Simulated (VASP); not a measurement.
The system is SrHfO3.

```xyz
5
Lattice="4.1100 0.0000 0.0000 0.0000 4.1100 0.0000 0.0000 0.0000 4.1100" Properties=species:S:1:pos:R:3 pbc="T T T"
Sr    0.0000    0.0000    0.0000
Hf    2.0550    2.0550    2.0550
O     2.0550    2.0550    0.0000
O     0.0000    2.0550    2.0550
O     2.0550    0.0000    2.0550
```

The cell was built by a generator and needn't be a form met in nature.

| Item | Value |
| --- | --- |
| Program | VASP 6.6.1 |
| Task | relaxation of cell and atoms |
| Functional | LDA |
| Potentials or basis | VASP PAW LDA potentials, release 64 (Sr_sv, Hf_pv, O) |
| Cutoff | 600 eV |
| k mesh | 8 × 8 × 8 |
| Occupations | gaussian, width 0.02 eV |
| Spin | no spin polarisation |

At the start: pressure -6.3 GPa; volume 13.89 Å³/atom.

Task: How do energy, volume and symmetry change on relaxing?

Result: Over 6 steps the energy falls by 10.1 meV/atom and the volume is 13.39 Å³/atom (-3.6 %); space group Pm-3m (No. 221, to 0.05 Å).

Step by step:
```tsv
step	energy change (eV)	largest force (eV/Å)	pressure (GPa)	volume (Å³)
1	0.0000	0.0000	-6.34	69.43
2	0.0290	0.0000	9.19	64.05
3	-0.0507	0.0000	-0.07	66.97
4	-0.0507	0.0000	0.07	66.92
5	-0.0507	0.0000	-0.06	66.97
6	-0.0507	0.0000	-0.01	66.94
```

Final structure:
```xyz
5
Lattice="4.0604 0.0000 0.0000 0.0000 4.0604 0.0000 0.0000 0.0000 4.0604" Properties=species:S:1:pos:R:3 pbc="T T T"
Sr    0.0000    0.0000    0.0000
Hf    2.0302    2.0302    2.0302
O     2.0302    2.0302    0.0000
O     0.0000    2.0302    2.0302
O     2.0302    0.0000    2.0302
```

The LDA cell relaxation behind this (5 atoms in its input) needed 2 min of wall time on 2 MPI ranks of Intel Xeon Platinum 8488C (Sapphire Rapids). Command: `mpirun -np 2 vasp_std > vasp.out`. The host was shared with other jobs.
